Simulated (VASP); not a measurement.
Input of a VASP 6.6.1 run:

Contents of INCAR:

```
SYSTEM = La2O3
  ALGO = Normal
  DIPOL = 0.5 0.5 0.500
  EDIFF = 1E-6
  ENCUT = 520
  GGA = PS
  IDIPOL = 3
  ISIF = 2
  ISMEAR = 0
  KPAR = 4
  LASPH = .True.
  LCHARG = .True.
  LDIPOL = .True.
  LREAL = .False.
  LVACPOTAV = .True.
  LVHAR = .True.
  LWAVE = .False.
  NELM = 60
  PREC = Accurate
  SIGMA = 0.03
```

Contents of KPOINTS:

```
k-points
0
Gamma
  8 8 1
  0 0 0
```

File POSCAR:

```
La2O3                                   
1.0
    3.8945689300      0.0000000000      0.0000000000
   -1.9472844600      3.3727956500      0.0000000000
    0.0000000000      0.0000000000     30.4237548400
  O               La            
     9     6
Direct
     0.3333330000000032    0.6666669999999968    0.2315905867603505
     0.0000000000000000    0.0000000000000000    0.3008746604187911
     0.6666669999999968    0.3333330000000032    0.3711327767527182
     0.3333330000000032    0.6666669999999968    0.4291318205201541
     0.0000000000000000    0.0000000000000000    0.5000000000000000
     0.6666669999999968    0.3333330000000032    0.5708681794798459
     0.3333330000000032    0.6666669999999968    0.6288672232472818
     0.0000000000000000    1.0000000000000000    0.6991253395812089
     0.6666669999999968    0.3333330000000032    0.7684094132396497
     0.6666669999999968    0.3333330000000032    0.2516144396756247
     0.3333330000000032    0.6666669999999968    0.3493876272054858
     0.6666669999999968    0.3333330000000032    0.4508993158743630
     0.3333330000000032    0.6666669999999968    0.5491006841256370
     0.6666669999999968    0.3333330000000032    0.6506123727945142
     0.3333330000000032    0.6666669999999968    0.7483855603243751
```

Potentials or basis: VASP PAW PBE potentials, release 64 (O, La).

Launch:

```sh
$ cat potpaw_PBE.64/O/POTCAR potpaw_PBE.64/La/POTCAR > POTCAR
$ mpirun -np 4 vasp_std > vasp.out
```

Q: Estimate the ionisation potential of the upper face.

A: 5.56 eV.

Q: Estimate the largest force.

A: 0.011 eV/Å.

Q: What does it give for the band gap on the k mesh?

A: 3.95 eV, indirect (least direct gap 4.00 eV).

Forces on the atoms (eV/Å):
```
O    0.000  0.000  0.004
O    0.000  0.000 -0.001
O    0.000  0.000  0.011
O    0.000  0.000  0.007
O    0.000  0.000  0.000
O    0.000  0.000 -0.007
O    0.000  0.000 -0.011
O    0.000  0.000  0.001
O    0.000  0.000 -0.004
La   0.000  0.000  0.005
La   0.000  0.000 -0.002
La   0.000  0.000  0.004
La   0.000  0.000 -0.004
La   0.000  0.000  0.002
La   0.000  0.000 -0.005
```

Caveat: the PAW data sets were made with another functional, which shifts forces and pressure a little; spin-orbit coupling is left out, which moves the levels of the heavy elements. Expect the measured gap to be larger: semilocal functionals such as PBEsol lack the derivative discontinuity.

The VASP run behind this took 3.5 min of wall time on 4 MPI ranks of Intel Xeon 6975P-C (Granite Rapids). The host was shared with other jobs, which can slow a run.
